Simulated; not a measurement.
Space group P4/nbm:1 (No. 125). a = 6.251 Å, b = 6.251 Å, c = 5.522 Å, α = 90.00°, β = 90.00°, γ = 90.00°
```tsv
atom	site	symmetry	x	y	z
Hf	8m	..m	0.6620	0.1620	0.7476
Si	2a	422	0.5000	0.5000	0.0000
```

Equation of state of this Hf4Si structure (not necessarily the ground state), with shape and atoms relaxed at each volume where symmetry leaves them free. It has no gap at any of these volumes. Computed with DFT PBE, scalar-relativistic, plane waves, PAW.

Cutoff 420 eV; k points 6×6×6 on the computed 10-atom cell (Γ-centred); Gaussian smearing, width 0.10 eV; no spin polarisation.

```csv
V (Å³/atom),E − E(largest V) (meV/atom),P (GPa)
18.988,72.64,17.79
19.635,12.06,12.35
20.282,-27.99,7.63
20.930,-50.30,3.55
21.577,-57.32,0.04
22.224,-51.19,-2.90
22.872,-34.97,-5.16
23.735,0.00,-7.84
```

Q: Fit a third-order Birch–Murnaghan equation, E = E0 + (9V0B0/16)·[(x − 1)³B0' + (x − 1)²(6 − 4x)] with x = (V0/V)^(2/3), to E(V).

A: V0 = 21.59 Å³/atom, B0 = 103 GPa, B0' = 4.7.

Spin-orbit coupling is left out, which matters for the bands of heavy elements.

The cell was found from a proposed guess, not taken from experiment.

Cost: of two of the runs behind this (PBE cell relaxation; inputs of 10 atoms), the shorter took 13 s of wall time and the longer 1.7 min, on one thread of AMD EPYC 9R45 (Zen 5). The hosts were shared, and the program was a development build.
